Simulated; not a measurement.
Theory: DFT PBE, scalar-relativistic, plane waves, PAW. All cells share a 420 eV cutoff and Γ-centred k meshes spaced at most about 0.3 Å⁻¹ (about 0.25 or finer for metals, 2π included). No spin polarisation.

All energies are static (0 K, no zero-point motion).

Two relaxed structures of ScTa3:

A. Space group I4/mmm (No. 139), tetragonal, a = 4.118 Å, c = 9.120 Å. Sc is surrounded by 12 Ta at 2.91–3.07 Å; Ta on a site of symmetry 4/mmm is surrounded by 4 Sc at 2.91 Å and 8 Ta at 3.07 Å; Ta on a site of symmetry -4m2 is surrounded by 8 Ta at 2.91–3.07 Å and 4 Sc at 3.07 Å.

B. Space group Fm-3m (No. 225), cubic, a = 6.732 Å. Sc has 8 Ta at 2.92 Å and 6 Ta at 3.37 Å; Ta on a site of symmetry m-3m has 8 Ta at 2.92 Å and 6 Sc at 3.37 Å; Ta on a site of symmetry -43m is surrounded by 4 Sc at 2.92 Å, 4 Ta at 2.92 Å and 6 Ta at 3.37 Å.

Task: Which is lower in energy, and by how much?

Result: B is lower, by 76 meV/atom. A has the TiAl3 (D0_22) type, space group I4/mmm (No. 139), 19.3 Å³/atom and no gap on its mesh; B has the BiF3 (D0_3) type, space group Fm-3m (No. 225), 19.1 Å³/atom and no gap. Counting all near atoms (those within 1.25 times the shortest distance at each site; a plus sign parts nearer from farther groups), A has Sc 12, Ta 12 and B has Sc 8+6, Ta 8+6. Even the lower one lies +0.21 eV/atom against the reference forms of the elements (uncorrected), so neither is stable at this level. Both come from invented guesses.

Spin–orbit coupling, which can matter for Ta, is left out. Cells relaxed within their symmetry can be saddle points.
